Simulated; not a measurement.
## NiTe2 under changes of volume

One of the cells (25.758 Å³/atom); the others are scaled copies at fixed shape and fractional positions:

```
Ni Te
1.0
     1.94678    1.12398    5.88586
    -1.94678    1.12398    5.88586
     0.00000   -2.24795    5.88586
Ni Te
1 2
Direct
  0.00000 0.00000 0.00000
  0.25200 0.25200 0.25200
  0.74800 0.74800 0.74800
```

The cell was built by a generator and needn't be a form met in nature.

* Program: an electronic-structure code
* Functional: PBE
* Potentials or basis: built-in PAW
* Cutoff: 420 eV (not typed: the program's choice for these potentials)
* k mesh: 8 × 8 × 8
* Occupations: fermi-dirac, width 0.05 eV
* Spin: collinear spin, ferromagnetic start
* Starting moments: [1.0, 0.0, 0.0] μB

| volume (Å³/atom) | energy over the lowest point (meV/atom) | pressure (GPa) | largest force (eV/Å) |
| --- | --- | --- | --- |
| 24.213 | 0.00 | -1.7 | 0.437 |
| 24.728 | 7.87 | -3.1 | 0.569 |
| 25.243 | 19.71 | -4.2 | 0.689 |
| 25.758 | 35.04 | -5.2 | 0.799 |
| 26.273 | 53.42 | -6.1 | 0.898 |
| 26.789 | ? | ? | ? |
| 27.304 | 97.88 | -7.6 | 1.073 |

What does the run at 26.789 Å³/atom give?

Energy over the lowest point 74.48 meV/atom; pressure -6.9 GPa; largest force 0.990 eV/Å.

Worked out: A Birch-Murnaghan fit of order 3 (a polynomial in V^(-2/3)) to the other rows has its minimum at 23.61 Å³/atom, just outside them, with B0 = V·E''(V) = 75 GPa and B' = 5.0 at fixed shape and positions, which overstates the stiffness. It gives 74.51 meV/atom at 26.789 Å³/atom, against the run's 74.48, and -dE/dV = -6.9 GPa, against -6.9.

Energies are extrapolated to zero smearing.

Caveats: the starting moments weren't kept; forces of over 1 eV/Å show positions far from the minimum, so gaps and moduli don't describe the material at rest (some runs).

Cost: 7 timed runs behind this (PBE single point; inputs of 3 atoms) took 5.4 to 7.4 s of wall time each (median 5.8 s), on 2 threads of Intel Xeon 6975P-C (Granite Rapids). Launch command: `dft run input.yaml --threads 2 --pin off --max-ram 5120MiB --backend cpu --events-out ev --progress --plain --runs-dir out`. The hosts were shared, and the program was a development build.
